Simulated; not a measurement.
The cell below belongs to a search over invented structures; it isn't taken from experiment.

Input and command of a plane-wave DFT calculation:

```yaml
crystal:
  lattice:
    - [4.6950637377, 0.0, -0.0134217657]
    - [0.0, 6.2581340975, 0.0]
    - [-1.2888976884, 0.0, 6.2886262406]
  atoms:
    - { symbol: Si, position: [0.0, 0.7368081303, 0.0] }
    - { symbol: Si, position: [0.0, 0.2631918697, 0.0] }
    - { symbol: Sb, position: [0.7093953743, 0.0, 0.1932637775] }
    - { symbol: Sb, position: [0.2906046257, 0.0, 0.8067362225] }
    - { symbol: Se, position: [0.7254595473, 0.5, 0.7683424897] }
    - { symbol: Se, position: [0.2745404527, 0.5, 0.2316575103] }
basis:
  ecutwfc: 420
kpoints:
  mp_grid: { grid: [6, 4, 4] }
hamiltonian:
  xc: pbe
scf:
  occupations: { method: gaussian, width: 0.02 }
output:
  forces: true
  stress: true
  eigenvalues: true
relax:
  adjacent_minimum: "off"
  f_tol: 0.01
  max_steps: 30
  cell: { stress_tol: 0.1, fix: [volume] }
```

```bash
dft run input.yaml --threads 1 --pin off --max-ram 2560MiB --backend cpu --events-out ev --progress --plain --runs-dir out
```

Processor: AMD EPYC 9R45 96-Core Processor (Zen 5), 1 thread, on a host shared with other jobs.

Task: How long does it run, and how much memory does it take?

Result: About 69 s, peak memory 0.61 GiB. It solves 42 bands at 42 k points (after reduction by symmetry) with about 3599 plane waves, in 53 SCF iterations over 8 ionic steps.
